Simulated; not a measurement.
## Energy ranking of Cr3As2 structures

The calculation used DFT PBE, scalar-relativistic, plane waves, PAW. Settings: cutoff 420 eV, Γ-centred meshes spaced at most about 0.3 Å⁻¹, and about 0.25 Å⁻¹ or finer for metals (2π included), Gaussian smearing. Spin is collinear in cells that carry moments; the others ran without spin or lost their moments.

Energies over the elements count from the elements' standard structures at the same level, with no fitted energy shifts.

These are static total energies at zero pressure. Only the structures computed here compete, so a lower one can exist. The reference form of As is held partly by dispersion forces, which this level lacks. Another magnetic order may lie lower.

Invented guesses were relaxed alike, and ends that match in structure, energy and magnetic state were merged. ΔE counts from the first row. Coordination counts As atoms around Cr (those within 1.25 times the shortest such distance or 1.15 times the sum of covalent radii; a slash parts the counts of unlike sites). The ends were matched against large subsets of the Crystallography Open Database and the Materials Project, so a missing match doesn't prove that a structure is unreported.

```tsv
#	reached from	type and space group	atoms	Å³/atom	coordination	ΔE (meV/atom)	gap on mesh (eV)	moments	in databases
1	random cell	P-6m2 (No. 187)	5	14.3	Cr 5/6	0	0.00	opposed, 1.7 μB	no match
2	random cell	P-6m2 (No. 187)	5	13.9	Cr 5/6	31	0.00	none	no match
3	Cu3Te2 type (P4mm)	P4mm (No. 99)	5	15.3	Cr 4/5	96	0.00	parallel, 1.7 μB, with smaller opposite ones on Cr	no match
4	Sm2O3 type (P-3m1)	anti-La2O3 (A sesquioxide), P-3m1 (No. 164)	5	15.5	Cr 4/6	141	0.00	parallel, 2.0 μB	no match
```

The lowest: Space group P-6m2 (No. 187), hexagonal, a = 4.079 Å, c = 4.980 Å. Around Cr on a site of symmetry -6m2 lie 5 As at 2.35–2.49 Å and 6 Cr at 2.71 Å; Cr on a site of symmetry 3m is surrounded by 1 Cr at 2.32 Å, 6 As at 2.62–2.71 Å and 4 Cr at 2.66–2.71 Å; As on its first site is surrounded by 8 Cr at 2.49–2.62 Å; As on its second site has 3 Cr at 2.35 Å and 6 Cr at 2.71 Å. Its energy over the elements is −0.02 eV/atom. The formation energy is too near zero to say whether this cell lies below the elements. An observed structure of this formula, if there is one, may be missing.

```
CELL_PARAMETERS angstrom
4.07881 0.00000 0.00000
-2.03940 3.53235 0.00000
0.00000 0.00000 4.97956
ATOMIC_POSITIONS crystal
Cr 0.66667 0.33333 0.30355
Cr 0.00000 0.00000 0.57090
Cr 0.00000 0.00000 0.03625
As 0.66667 0.33333 0.80356
As 0.33333 0.66667 0.30356
```

The second: Space group P-6m2 (No. 187), hexagonal, a = 4.052 Å, c = 4.899 Å. Cr on a site of symmetry 3m has 1 Cr at 2.34 Å, 4 Cr at 2.56–2.67 Å and 6 As at 2.62–2.67 Å; Cr on a site of symmetry -6m2 is surrounded by 5 As at 2.34–2.45 Å and 6 Cr at 2.67 Å; around As on its first site lie 2 Cr at 2.45 Å and 6 Cr at 2.62 Å; around As on its second site lie 3 Cr at 2.34 Å and 6 Cr at 2.67 Å. Counting As atoms around Cr, the first and the second both have Cr 5/6. The first is the arrangement of the second with opposed moments near 1.7 μB. Cells relaxed within their symmetry can be saddle points.

```cif
data_structure
_symmetry_space_group_name_H-M 'P-6m2'
_symmetry_Int_Tables_number 187
_cell_length_a 4.0524
_cell_length_b 4.0524
_cell_length_c 4.8994
_cell_angle_alpha 90.000
_cell_angle_beta 90.000
_cell_angle_gamma 120.000
_cell_volume 69.68
loop_
_atom_site_label
_atom_site_type_symbol
_atom_site_symmetry_multiplicity
_atom_site_Wyckoff_symbol
_atom_site_fract_x
_atom_site_fract_y
_atom_site_fract_z
_atom_site_occupancy
Cr1 Cr 2 h 0.33333 0.66667 0.73879 1
Cr2 Cr 1 a 0.00000 0.00000 0.00000 1
As1 As 1 b 0.00000 0.00000 0.50000 1
As2 As 1 e 0.66667 0.33333 0.00000 1
```

Some types were kept out of the candidates beforehand, so the set may lack a known form.
